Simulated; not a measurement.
Polymorphs of SnPdS₄

Computed with DFT PBE, scalar-relativistic, plane waves, PAW. All cells share a 420 eV cutoff and Γ-centred k meshes spaced at most about 0.3 Å⁻¹ (about 0.25 or finer for metals, 2π included). No spin polarisation.

Energies over the elements count from the elements' standard structures at the same level, with no fitted energy shifts. The references include grey tin.

All energies are static (0 K, no zero-point motion). The comparison covers the computed candidates alone. The reference form of S is held partly by dispersion forces, which this level lacks.

Invented guesses were relaxed alike, and ends that match in structure were merged. ΔE counts from the first row. Coordination counts S atoms around Pd and Sn (those within 1.25 times the shortest such distance or 1.15 times the sum of covalent radii; a plus sign parts nearer from farther groups; the shortest distance is added where it is long for a bond). The ends were matched against large subsets of the Crystallography Open Database and the Materials Project, so a missing match doesn't prove that a structure is unreported.

```
#          reached from  type and space group  atoms  Å³/atom                        coordination  ΔE (meV/atom)  gap on mesh (eV)  in databases
1    SrCaI4 type (Cmmm)         Cmmm (No. 65)      6     21.5                          Sn 6, Pd 6              0              0.00      no match
2   PdRhPb4 type (I422)         I422 (No. 97)      6     19.4                          Sn 8, Pd 8             34              0.00      no match
3   TaVB4 type (P6/mmm)      P6/mmm (No. 191)      6     18.7  Sn 12 from 3.1 Å, Pd 12 from 2.9 Å            538              0.00      no match
4  CaBiAu4 type (F-43m)       F-43m (No. 216)      6     18.7  Sn 12 from 3.2 Å, Pd 12 from 3.2 Å            754              0.00      no match
5           random cell       P-6m2 (No. 187)      6     35.0             Sn 3, Pd 6+3 from 3.5 Å            936              0.00      no match
```

The lowest: Space group Cmmm (No. 65), orthorhombic, a = 8.169 Å, b = 8.210 Å, c = 3.854 Å. Sn is surrounded by 6 S at 2.54–2.64 Å; Pd is surrounded by 6 S at 2.41–2.44 Å; around S on a site of symmetry m2m lie 1 Pd at 2.44 Å and 2 Sn at 2.54 Å; around S on a site of symmetry 2mm lie 2 Pd at 2.41 Å, 1 Sn at 2.64 Å and 1 S at 2.89 Å. Its energy over the elements is −0.02 eV/atom. The formation energy is too near zero to say whether this cell lies below the elements. An observed structure of this formula, if there is one, may be missing.

```cif
data_structure
_symmetry_space_group_name_H-M 'P 1'
_symmetry_Int_Tables_number 1
_cell_length_a 5.7909
_cell_length_b 5.7909
_cell_length_c 3.8536
_cell_angle_alpha 90.000
_cell_angle_beta 90.000
_cell_angle_gamma 90.283
_cell_volume 129.23
loop_
_atom_site_label
_atom_site_type_symbol
_atom_site_fract_x
_atom_site_fract_y
_atom_site_fract_z
_atom_site_occupancy
Sn1 Sn 0.00000 0.00000 0.00000 1
Pd1 Pd 0.50000 0.50000 0.50000 1
S1 S 0.79775 0.20225 0.50000 1
S2 S 0.67692 0.67692 0.00000 1
S3 S 0.32308 0.32308 0.00000 1
S4 S 0.20225 0.79775 0.50000 1
```

The second: Space group I422 (No. 97), tetragonal, a = 5.795 Å, c = 6.927 Å. Sn has 8 S at 2.87 Å; Pd has 8 S at 2.87 Å; around S lie 1 S at 2.05 Å, 2 Pd at 2.87 Å and 2 Sn at 2.87 Å. Counting S atoms around Pd and Sn, the first has Sn 6, Pd 6 and the second has Sn 8, Pd 8. The second holds S–S pairs (shortest 2.05 Å); in the first the shortest S–S distance is 2.89 Å. Cells relaxed within their symmetry can be saddle points.

```xyz
6
Lattice="-2.8975 2.8975 3.4636 2.8975 -2.8975 3.4636 2.8975 2.8975 -3.4636" Properties=species:S:1:pos:R:3 pbc="T T T"
Sn    0.0000    0.0000    3.4636
Pd    0.0000    0.0000    0.0000
S     0.7255    3.6230    1.7318
S    -0.7255    2.1719    1.7318
S     3.6230   -0.7255    1.7318
S     2.1719    0.7255    1.7318
```

Some structure types and database cells were kept out of the candidates from the start, so a known form may be missing.
